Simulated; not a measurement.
# MgTe: the cell at several levels of theory

An exercise on one series of results from a longer session: the logs are not shown, and one member is left open.

Code: an electronic-structure code. PAW datasets, plane waves, zero pressure. Values at 0 K without nuclear motion; spin polarisation is off, and the phase may be a hypothetical one.

## Starting point

It is cubic, Fm-3m (No. 225); a = 5.818 Å in the conventional setting, 24.62 Å³ an atom. Near Mg stand 6 Te at 2.91 Å; near Te stand 6 Mg at 2.91 Å.

Coordinates:

Space group Fm-3m (No. 225). a = 5.818 Å, b = 5.818 Å, c = 5.818 Å, α = 90.00°, β = 90.00°, γ = 90.00°
| atom | site | symmetry | x | y | z |
| --- | --- | --- | --- | --- | --- |
| Mg | 4a | m-3m | 0.0000 | 0.0000 | 0.0000 |
| Te | 4b | m-3m | 0.5000 | 0.0000 | 0.0000 |

Set-up of the first run:

Input file input.yaml:

```yaml
crystal:
  lattice:
    - [0.0, 2.909223, 2.909223]
    - [2.909223, 0.0, 2.909223]
    - [2.909223, 2.909223, 0.0]
  atoms:
    - { symbol: Mg, position: [0.0, 0.0, 0.0] }
    - { symbol: Te, position: [0.5, 0.5, 0.5] }
kpoints:
  mp_grid: { grid: [8, 8, 8] }
hamiltonian:
  xc: pbe
scf:
  occupations: { method: fermi_dirac, width: 0.02 }
relax:
  f_tol: 0.005
  cell: {}
```

Launch:

```
$ dft run input.yaml --threads 2 --pin off --max-ram 2211MiB --backend cpu --events-out ev --progress --plain --runs-dir out
```

Among the steps run: Relaxing with PBE; r2SCAN: cell and atoms; Relaxation with PBEsol; Relaxing with LDA; Relaxation with HSE06.

One of the session's tables, all rows but one given; the rest of the session is left out.

It belongs to the step «The cells side by side». 

| level | a (Å) | volume (Å³/atom) |
| --- | --- | --- |
| PBE | 5.976 | 26.675 |
| r2SCAN | ? | ? |
| PBEsol | 5.909 | 25.787 |
| LDA | 5.848 | 25.001 |
| HSE06 | 5.946 | 26.273 |

Estimate the missing values for r2SCAN.

As computed: a (Å): 5.951; volume (Å³/atom): 26.341. In the column «a (Å)» it lies between HSE06 (5.946) and PBE (5.976).

LDA gives the smallest cell and PBE the largest; they differ by 6.7 % in volume, a mean of 2.2 % in length. The meshes differ: PBE 8×8×8, r2SCAN 6×6×6, PBEsol 6×6×6, LDA 6×6×6, HSE06 4×4×4.

Wall times with 2 atoms in the input: PBEsol relaxation, 1.6 s; LDA relaxation, 1.8 s; PBE relaxation, 2.7 s; r2SCAN relaxation, 4.8 s; HSE06 relaxation, 15 s. They ran on 2 threads of Arm Neoverse V2. Each time covers all that its run computed. The hosts were shared, and the program was a development build.
